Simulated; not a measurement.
**Al: a trial structure relaxed**

Where does this trial cell of Al go when cell and atoms are let free?

Computed with an electronic-structure code (DFT PBE, scalar-relativistic, plane waves, PAW, unless a step's input says otherwise).

## (1) The structure to begin with

It takes space group Im-3m (No. 229, cubic). The conventional cell has a = 4.840 Å, b = 4.840 Å, c = 4.840 Å, α = 90.00°, β = 90.00°, γ = 90.00°. Al (site symmetry 4/mmm) has 4 Al at 2.42 Å as nearest neighbours.

Structure file:

```cif
data_structure
_symmetry_space_group_name_H-M 'P 1'
_symmetry_Int_Tables_number 1
_cell_length_a 4.1916
_cell_length_b 4.1916
_cell_length_c 4.1916
_cell_angle_alpha 109.471
_cell_angle_beta 109.471
_cell_angle_gamma 109.471
_cell_volume 56.69
loop_
_atom_site_label
_atom_site_type_symbol
_atom_site_fract_x
_atom_site_fract_y
_atom_site_fract_z
_atom_site_occupancy
Al1 Al 0.50000 0.00000 0.50000 1
Al2 Al 0.50000 0.50000 0.00000 1
Al3 Al 0.00000 0.50000 0.50000 1
```

Recipe of the guess: 4-connected net of one element (Im-3m, No. 229). Its size is a rough estimate.

## (2) Probe: one point on a coarse mesh

input.yaml reads:

```yaml
crystal:
  lattice:
    - [-2.42, 2.42, 2.42]
    - [2.42, -2.42, 2.42]
    - [2.42, 2.42, -2.42]
  atoms:
    - { symbol: Al, position: [0.5, 0.0, 0.5] }
    - { symbol: Al, position: [0.5, 0.5, 0.0] }
    - { symbol: Al, position: [0.0, 0.5, 0.5] }
basis:
  ecutwfc: 420
kpoints:
  mp_grid: { grid: [6, 6, 6] }
hamiltonian:
  xc: pbe
scf:
  occupations: { method: gaussian, width: 0.1 }
  lower_state_search: "off"
output:
  forces: true
  stress: true
  eigenvalues: true
```

Started as:

```sh
$ dft run input.yaml --threads 1 --pin off --max-ram 2560MiB --backend cpu --events-out ev --progress --plain --runs-dir out
```

What it wrote:

```text
[... 29 lines left out ...]
SCF 1 converged in 6 iterations: F = -1610.262976 eV  dr2 = 3.85e-10
SCF converged after 6 iterations
Free energy (F): -1610.262976 eV
Harris-Foulkes:  -1610.262976 eV  (|F-HF|=3.62e-10)
Internal energy: -1610.239723 eV  (E = F + TS)
E sigma→0 (E₀):  -1610.251350 eV
Entropy (-TS):   -0.023253 eV (-7.751 meV/atom)
Fermi energy:    6.137167 eV
--- Per-component energies (eV) ---
  E_band       = 19.594724
  E_kinetic    = 69.192659
  E_local      = 3.162662  (includes V_loc(G=0)·N_el)
  E_nonlocal   = 34.892495
  E_hartree    = 5.324649
  E_xc         = -118.745095
  E_vxc        = -86.065302  (∫ρ·V_xc dr)
  E_paw        = -1403.400572  (= ΣΔE_a)
  E_vpaw       = -12.237087  (= ΣTr[D̂ρ^β])
  E_aug_tail   = -0.000007  (compensation charges beyond the density's cutoff)
  E_ewald      = -200.666513
  E_smearing   = -0.023253  (= −TS)
  E_closure    = -0.000000  (closes the sum)
  Σ components = -1610.262976   (vs F -1610.262976, Δ=0.00e0)
--- Forces (eV/Å), atoms counted from 1 ---
  atom   1  Al     0.00000000    -0.00000000     0.00000000
  atom   2  Al     0.00000000    -0.00000000     0.00000000
  atom   3  Al     0.00000000    -0.00000000    -0.00000000
  max |Σ_I F_I| component: 4.85e-31 eV/Å
--- Stress (GPa, compression-positive) ---
       15.516598       0.000000      -0.000000
       -0.000000      15.516598       0.000000
       -0.000000       0.000000      15.516598
  P = ⅓ Tr σ = 15.5166 GPa (155.166 kbar)
--- Band table (eV; the first three rows and the last of 16) ---
  k-point 0: bands = ["-3.9256", "5.9265", "5.9265", "5.9265", "8.4376", "8.4376", "9.2129", "9.2129", "9.2129"]
  k-point 1: bands = ["-3.5889", "4.0530", "5.3228", "5.5565", "7.5885", "7.6619", "8.2096", "9.2728", "10.4577"]
  k-point 2: bands = ["-2.5971", "1.4258", "4.5780", "4.9395", "6.5563", "6.6712", "8.7322", "10.3028", "12.9402"]
  k-point 15: bands = ["1.1262", "1.1262", "2.2821", "2.2821", "2.2821", "5.2274", "12.9787", "12.9787", "12.9787"]
```

It took 0.73 s on 1 thread of Intel Xeon Platinum 8259CL at 2.50GHz (Skylake/Cascade Lake), shared host; peak memory 0.33 GiB.

From the probe: pressure 15.5 GPa, largest force 0.00 eV/Å, gap on this mesh none (metal). A guess like this is first relaxed loosely on the coarse mesh.

## (3) Rough relaxation on the coarse mesh

Edit input.yaml of step 2 so:

```diff
@@ -22 +22,6 @@
   eigenvalues: true
+relax:
+  adjacent_minimum: "off"
+  f_tol: 0.04
+  max_steps: 70
+  cell: { stress_tol: 0.4 }
```

Started as:

```sh
$ dft run input.yaml --threads 1 --pin off --max-ram 2560MiB --backend cpu --events-out ev --progress --plain --runs-dir out
```

What it wrote:

```text
Warning: RAYON_NUM_THREADS=1 ignored (pool sized by the plan → 1); use --threads N
Engine: dft, x86_64-unknown-linux-gnu
Pseudopotentials: kind: paw
Pseudopotential: Al, paw, valence charge 3, recommended cutoff 420 eV (normal), Al.paw
Functional definition: PBE
  parameter kappa = 0.804
  parameter beta = 0.06672455060314922
  exchange = pbe_x(kappa = kappa, mu = beta*pi^2/3)
  correlation = pbe_c(beta = beta)
Crystal: 3 atoms, lattice volume = 56.690 Å³
Basis set: ecut = 420 eV, 1061 PW (Γ), exchange–correlation on 60×60×60 points (8 copies of the dense FFT grid, shifted against one another)
Bands: 9, of which v1, the nominal top of the filled ones, is band 5 counted from 1 (4 counted from 0)
Symmetry: 48 space group operations
Space group: Im-3m (ITA 229), of the structure as read, at distance tolerance 3.8e-5 Å
k-points: 16 of 216
Non-local potential: Al, projectors of the file, l = 0: 2, l = 1: 2, l = 2: 1
PAW form: soft (Blöchl's): semilocal exchange-correlation on the pseudo side does not see the compensation charge
PAW one-centre angular grid: Al, 110 points (default); XC on 64 Gauss nodes
Initial density: superposition of atomic densities (neutral atoms: chi_scale 0, normalization atom), corrected by the library's trained network
Initial wavefunctions: pseudopotential atomic-orbital guess
Functional: x = pbe(κ = 0.804, μ = 0.2195149727645171), c = pbe(β = 0.06672455060314922)
SCF iter   1: F=—  HF=-1610.265090 eV  |F-HF|=—  |Δ(HF+E_count)|=         —  Δρ=2.65e-3  dr2=8.19e-3  ethr=1.77e-3  ⟨swp⟩=5.7  Hψ=1151  notcnv=0
preconditioner: auto → Kerker (q_TF=auto, 2.008 Å⁻¹)  [metal: Δε(μ)=0.063 eV  Ē_g=7.305 eV  σ=0.100 eV  W_gap=0.34  n_scr=12 (ndim 8)  ℏωp=14.8 eV  f_vac=0.000  D(μ)=4.36/eV (n_scr^D=54)]
SCF iter   2: F=—  HF=-1610.263859 eV  |F-HF|=—  |Δ(HF+E_count)|=   1.23e-3  Δρ=1.68e-3  dr2=3.55e-3  ethr=9.10e-5  ⟨swp⟩=1.0  Hψ=272  notcnv=0
SCF iter   3: F=—  HF=-1610.262922 eV  |F-HF|=—  |Δ(HF+E_count)|=   9.37e-4  Δρ=2.53e-4  dr2=3.85e-5  ethr=3.94e-5  ⟨swp⟩=2.0  Hψ=203  notcnv=0
SCF iter   4: F=—  HF=-1610.262975 eV  |F-HF|=—  |Δ(HF+E_count)|=   5.36e-5  Δρ=5.85e-5  dr2=2.79e-6  ethr=4.28e-7  ⟨swp⟩=1.2  Hψ=144  notcnv=0
iter 5 did not close the SCF: its close was put off for the readings that it lacked (scf_convergence_deferred on its scf_iter line)
SCF iter   5: F=-1610.262976 eV  HF=-1610.262976 eV  |F-HF|=1.14e-8  |Δ(HF+E_count)|=   9.90e-7  Δρ=5.48e-6  dr2=1.54e-8  ethr=3.09e-8  ⟨swp⟩=2.0  Hψ=199  notcnv=0
SCF iter   6: F=-1610.262976 eV  HF=-1610.262976 eV  |F-HF|=3.62e-10  |Δ(HF+E_count)|=   1.32e-8  Δρ=9.24e-7  dr2=3.85e-10  ethr=1.72e-10  ⟨swp⟩=2.6  Hψ=555  notcnv=0
SCF 1 converged in 6 iterations: F = -1610.262976 eV  dr2 = 3.85e-10
relax step   1: F+E_penalty+E_count = -1610.26297620 eV  Δ(F+E_penalty+E_count) = +0.000e0 eV  max|allowed force component| = 1.880e-31 eV/Å  Δτ_max = 0.0000 Å  P = +15.517 GPa  Ω = 56.690 Å³  (6 SCF iters, dr2 threshold 1.00e-7 eV, accepted)
Crystal: 3 atoms, lattice volume = 65.365 Å³
Basis set: ecut = 420 eV, 1253 PW (Γ), exchange–correlation on 60×60×60 points (8 copies of the dense FFT grid, shifted against one another)
Initial density: handed on by an earlier stage of this run
Initial wavefunctions: those handed on with the density
iter 1 solved again at ethr=3.27e-4 eV; its pass at ethr=3.10e-3 eV (dr2=2.94e-2 eV) is discarded
SCF iter   1: F=—  HF=-1610.758176 eV  |F-HF|=—  |Δ(HF+E_count)|=         —  Δρ=4.97e-3  dr2=2.81e-2  ethr=3.27e-4  ⟨swp⟩=1.0  Hψ=1317  notcnv=0
preconditioner: auto → none  [insulator: Δε(μ)=0.144 eV  Ē_g=6.705 eV  σ=0.100 eV  W_gap=0.51  n_scr=12 (ndim 8)  ℏωp=13.8 eV  f_vac=0.000  D(μ)=5.57/eV (n_scr^D=78)  ε∞_Penn≈5.2]
SCF iter   2: F=—  HF=-1610.747117 eV  |F-HF|=—  |Δ(HF+E_count)|=   1.11e-2  Δρ=1.64e-3  dr2=2.19e-3  ethr=3.12e-4  ⟨swp⟩=1.0  Hψ=144  notcnv=0
SCF iter   3: F=—  HF=-1610.745585 eV  |F-HF|=—  |Δ(HF+E_count)|=   1.53e-3  Δρ=3.35e-4  dr2=7.03e-5  ethr=2.44e-5  ⟨swp⟩=1.2  Hψ=155  notcnv=0
SCF iter   4: F=—  HF=-1610.745589 eV  |F-HF|=—  |Δ(HF+E_count)|=   4.65e-6  Δρ=2.32e-5  dr2=3.28e-7  ethr=7.81e-7  ⟨swp⟩=2.1  Hψ=211  notcnv=0
SCF iter   5: F=-1610.745589 eV  HF=-1610.745589 eV  |F-HF|=2.64e-9  |Δ(HF+E_count)|=   1.13e-7  Δρ=3.17e-6  dr2=1.28e-8  ethr=3.33e-9  ⟨swp⟩=5.1  Hψ=709  notcnv=0
SCF 2 converged in 5 iterations: F = -1610.745589 eV  dr2 = 1.28e-8
relax step   2: F+E_penalty+E_count = -1610.74558944 eV  Δ(F+E_penalty+E_count) = -4.826e-1 eV  max|allowed force component| = 2.842e-31 eV/Å  Δτ_max = 0.0000 Å  P = +3.897 GPa  Ω = 65.365 Å³  energy of the carried Pulay correction = -2.619e-3 eV  (5 SCF iters, dr2 threshold 3.00e-7 eV, accepted)
Crystal: 3 atoms, lattice volume = 68.895 Å³
Basis set: ecut = 420 eV, 1409 PW (Γ), exchange–correlation on 60×60×60 points (8 copies of the dense FFT grid, shifted against one another)
iter 1 solved again at ethr=2.24e-5 eV; its pass at ethr=3.10e-3 eV (dr2=2.02e-3 eV) is discarded
SCF iter   1: F=—  HF=-1610.798937 eV  |F-HF|=—  |Δ(HF+E_count)|=         —  Δρ=1.35e-3  dr2=1.99e-3  ethr=2.24e-5  ⟨swp⟩=1.4  Hψ=1236  notcnv=0
preconditioner: auto → Kerker (q_TF=auto, 1.943 Å⁻¹)  [metal: Δε(μ)=0.072 eV  Ē_g=6.512 eV  σ=0.100 eV  W_gap=0.39  n_scr=12 (ndim 8)  ℏωp=13.4 eV  f_vac=0.000  D(μ)=4.36/eV (n_scr^D=42)]
SCF iter   2: F=—  HF=-1610.798199 eV  |F-HF|=—  |Δ(HF+E_count)|=   7.39e-4  Δρ=8.29e-4  dr2=7.68e-4  ethr=2.21e-5  ⟨swp⟩=1.0  Hψ=144  notcnv=0
SCF iter   3: F=—  HF=-1610.797883 eV  |F-HF|=—  |Δ(HF+E_count)|=   3.16e-4  Δρ=1.22e-4  dr2=2.06e-5  ethr=8.53e-6  ⟨swp⟩=1.1  Hψ=146  notcnv=0
SCF iter   4: F=—  HF=-1610.797907 eV  |F-HF|=—  |Δ(HF+E_count)|=   2.42e-5  Δρ=3.52e-5  dr2=1.15e-6  ethr=2.28e-7  ⟨swp⟩=2.1  Hψ=215  notcnv=0
SCF iter   5: F=-1610.797908 eV  HF=-1610.797908 eV  |F-HF|=2.00e-8  |Δ(HF+E_count)|=   6.40e-7  Δρ=5.15e-6  dr2=2.82e-8  ethr=3.33e-9  ⟨swp⟩=5.1  Hψ=756  notcnv=0
SCF 3 converged in 5 iterations: F = -1610.797908 eV  dr2 = 2.82e-8
relax step   3: F+E_penalty+E_count = -1610.79790768 eV  Δ(F+E_penalty+E_count) = -5.232e-2 eV  max|allowed force component| = 2.938e-31 eV/Å  Δτ_max = 0.0000 Å  P = +1.036 GPa  Ω = 68.895 Å³  energy of the carried Pulay correction = -3.582e-3 eV  (5 SCF iters, dr2 threshold 3.00e-7 eV, accepted)
Crystal: 3 atoms, lattice volume = 70.585 Å³
iter 1 solved again at ethr=5.48e-6 eV; its pass at ethr=3.10e-3 eV (dr2=4.93e-4 eV) is discarded
SCF iter   1: F=—  HF=-1610.802323 eV  |F-HF|=—  |Δ(HF+E_count)|=         —  Δρ=6.55e-4  dr2=5.19e-4  ethr=5.48e-6  ⟨swp⟩=2.2  Hψ=1190  notcnv=0
preconditioner: auto → none  [insulator: Δε(μ)=0.113 eV  Ē_g=6.422 eV  σ=0.100 eV  W_gap=0.55  n_scr=12 (ndim 8)  ℏωp=13.3 eV  f_vac=0.000  D(μ)=3.71/eV (n_scr^D=42)  ε∞_Penn≈5.3]
SCF iter   2: F=—  HF=-1610.802110 eV  |F-HF|=—  |Δ(HF+E_count)|=   2.12e-4  Δρ=2.34e-4  dr2=5.05e-5  ethr=5.48e-6  ⟨swp⟩=1.3  Hψ=154  notcnv=0
SCF iter   3: F=—  HF=-1610.802076 eV  |F-HF|=—  |Δ(HF+E_count)|=   3.44e-5  Δρ=3.73e-5  dr2=9.62e-7  ethr=5.61e-7  ⟨swp⟩=1.3  Hψ=158  notcnv=0
SCF iter   4: F=-1610.802075 eV  HF=-1610.802075 eV  |F-HF|=5.32e-9  |Δ(HF+E_count)|=   8.91e-7  Δρ=3.71e-6  dr2=1.55e-8  ethr=3.33e-9  ⟨swp⟩=5.1  Hψ=728  notcnv=0
SCF 4 converged in 4 iterations: F = -1610.802075 eV  dr2 = 1.55e-8
relax step   4: F+E_penalty+E_count = -1610.80207492 eV  Δ(F+E_penalty+E_count) = -4.167e-3 eV  max|allowed force component| = 2.645e-31 eV/Å  Δτ_max = 0.0000 Å  P = -0.144 GPa  Ω = 70.585 Å³  energy of the carried Pulay correction = -4.024e-3 eV  (4 SCF iters, dr2 threshold 3.00e-7 eV, accepted)
Basis set: ecut = 420 eV, 1409 PW (Γ), exchange–correlation on 64×64×64 points (8 copies of the dense FFT grid, shifted against one another)
Initial wavefunctions: pseudopotential atomic-orbital guess (no wavefunctions were taken with the density)
iter 1 solved again at ethr=5.84e-8 eV; its pass at ethr=3.10e-3 eV (dr2=5.26e-6 eV) is discarded
SCF iter   1: F=—  HF=-1610.813337 eV  |F-HF|=—  |Δ(HF+E_count)|=         —  Δρ=2.03e-4  dr2=3.66e-6  ethr=5.84e-8  ⟨swp⟩=3.0  Hψ=1584  notcnv=0
preconditioner: auto → none  [insulator: Δε(μ)=0.116 eV  Ē_g=6.422 eV  σ=0.100 eV  W_gap=0.55  n_scr=12 (ndim 8)  ℏωp=13.3 eV  f_vac=0.000  D(μ)=3.59/eV (n_scr^D=42)  ε∞_Penn≈5.3]
SCF iter   2: F=—  HF=-1610.813420 eV  |F-HF|=—  |Δ(HF+E_count)|=   8.26e-5  Δρ=1.03e-4  dr2=7.47e-7  ethr=4.06e-8  ⟨swp⟩=2.1  Hψ=213  notcnv=0
SCF iter   3: F=—  HF=-1610.813438 eV  |F-HF|=—  |Δ(HF+E_count)|=   1.81e-5  Δρ=1.18e-5  dr2=1.11e-8  ethr=8.30e-9  ⟨swp⟩=2.0  Hψ=217  notcnv=0
SCF iter   4: F=-1610.813438 eV  HF=-1610.813438 eV  |F-HF|=2.43e-10  |Δ(HF+E_count)|=   2.34e-7  Δρ=5.92e-7  dr2=1.38e-10  ethr=2.13e-11  ⟨swp⟩=5.6  Hψ=703  notcnv=0
SCF 5 converged in 4 iterations: F = -1610.813438 eV  dr2 = 1.38e-10
relax step   5: F+E_penalty+E_count = -1610.81343830 eV  Δ(F+E_penalty+E_count) = -1.136e-2 eV  max|allowed force component| = 2.517e-31 eV/Å  Δτ_max = 0.0000 Å  P = +0.032 GPa  Ω = 70.585 Å³  stress off target by 3.21e-2 GPa  SCF on the basis re-selected at this cell (its energy is not comparable with the rows above)  (4 SCF iters)
basis re-selected at this cell: Δ(F+E_penalty+E_count) = -1.136e-2 eV, ΔP = +0.176 GPa vs the last step (what re-selecting the basis moved, of the pressure what is left beyond the Pulay correction that the steps carried, after the strain that the cell walked since its last selection, with what the two solves' SCF thresholds leave and, on support functions, any second-order correction that the steps lacked; it is no measure of the basis error at this ecutwfc). The dense FFT grid was sized anew with the basis: this SCF ran on 32×32×32 points, the steps before it on 30×30×30, so part of this shift can come from that change (see relax.cell in the input reference). This SCF's stress stands 3.21e-2 GPa from its target on what of the cell is left free (relax.cell.stress_tol is 4.00e-1 GPa) and its largest allowed force component is 2.52e-31 eV/Å (relax.f_tol is 4.00e-2 eV/Å): within both
SCF converged after 4 iterations
Free energy (F): -1610.813438 eV
Harris-Foulkes:  -1610.813438 eV  (|F-HF|=2.43e-10)
Internal energy: -1610.795441 eV  (E = F + TS)
E sigma→0 (E₀):  -1610.804440 eV
Entropy (-TS):   -0.017997 eV (-5.999 meV/atom)
Fermi energy:    4.273164 eV
--- Per-component energies (eV) ---
  E_band       = 7.043174
  E_kinetic    = 61.504705
  E_local      = -7.837590  (includes V_loc(G=0)·N_el)
  E_nonlocal   = 32.904879
  E_hartree    = 6.581647
  E_xc         = -115.220921
  E_vxc        = -81.492440  (∫ρ·V_xc dr)
  E_paw        = -1402.202176  (= ΣΔE_a)
  E_vpaw       = -11.199671  (= ΣTr[D̂ρ^β])
  E_aug_tail   = -0.000006  (compensation charges beyond the density's cutoff)
  E_ewald      = -186.525978
  E_smearing   = -0.017997  (= −TS)
  E_closure    = -0.000000  (closes the sum)
  Σ components = -1610.813438   (vs F -1610.813438, Δ=0.00e0)
--- Forces (eV/Å), atoms counted from 1 ---
  atom   1  Al     0.00000000     0.00000000     0.00000000
  atom   2  Al     0.00000000    -0.00000000     0.00000000
  atom   3  Al     0.00000000    -0.00000000    -0.00000000
  max |Σ_I F_I| component: 7.55e-31 eV/Å
--- Stress (GPa, compression-positive) ---
        0.032133       0.000000       0.000000
       -0.000000       0.032133       0.000000
        0.000000       0.000000       0.032133
  P = ⅓ Tr σ = 0.0321 GPa (0.321 kbar)
--- Band table (eV; the first three rows and the last of 16) ---
  k-point 0: bands = ["-4.5346", "4.0335", "4.0335", "4.0335", "5.3545", "5.3545", "7.2045", "7.2045", "7.2045"]
  k-point 1: bands = ["-4.2489", "2.2757", "3.4975", "3.6156", "5.7032", "5.7622", "6.0017", "6.5664", "8.1249"]
  k-point 2: bands = ["-3.4103", "0.0481", "2.8427", "3.0421", "4.7874", "5.1494", "6.4369", "7.7729", "10.0660"]
  k-point 15: bands = ["-0.5352", "-0.5352", "1.1717", "1.1717", "1.1717", "3.6037", "9.9232", "9.9232", "9.9232"]
--- Relaxed structure (4 steps of the walk, 4 accepted, 1 SCFs on fresh bases) ---
  F+E_penalty+E_count = -1610.81343830 eV   max|allowed force component| = 2.517e-31 eV/Å   (the final SCF, on the basis selected at the relaxed cell)
  cell:  # Å, volume = 70.5851 Å³
    - [-2.603460207479339, 2.603460207479339, 2.603460207479339]
    - [2.603460207479339, -2.603460207479339, 2.603460207479339]
    - [2.603460207479339, 2.603460207479339, -2.603460207479339]
  atoms:
    - { symbol: Al, position: [0.5, -1.275294588237433e-34, 0.5] }
    - { symbol: Al, position: [0.5, 0.5, 2.6330189387441404e-34] }
    - { symbol: Al, position: [2.327582844695422e-34, 0.5, 0.5] }
```

Run time: 3.5 s. Hardware: 1 thread of Intel Xeon Platinum 8259CL at 2.50GHz (Skylake/Cascade Lake), shared host; peak memory 0.36 GiB.

The steps of the relaxation:

```csv
step,E - E(step 1) (eV/cell),largest force component (eV/Å),pressure (GPa),volume (Å³)
1,0.0000,0.0000,15.52,56.69
2,-0.4826,0.0000,3.90,65.36
3,-0.5349,0.0000,1.04,68.89
4,-0.5391,0.0000,-0.14,70.59
5,-0.5505,0.0000,0.03,70.59
```

Step 1 is the start. Step 5 repeats the geometry before it on a plane-wave basis chosen anew for that cell, so its energy need not be comparable with the rows above.

Lengths and angles in the start's conventional setting:

|  | before | after | change |
| --- | --- | --- | --- |
| a (Å) | 4.840 | 5.207 | +7.6 % |
| b (Å) | 4.840 | 5.207 | +7.6 % |
| c (Å) | 4.840 | 5.207 | +7.6 % |
| volume (Å³/atom) | 18.90 | 23.53 | +24.5 % |
| shortest distance (Å) | 2.420 | 2.603 | +7.6 % |
| space group (0.01 Å) | Im-3m | Im-3m | same |

Forces and stress were held to the start's 48 operations: a distortion of lower symmetry was not tested.

(Continued in part 2 of 2.)
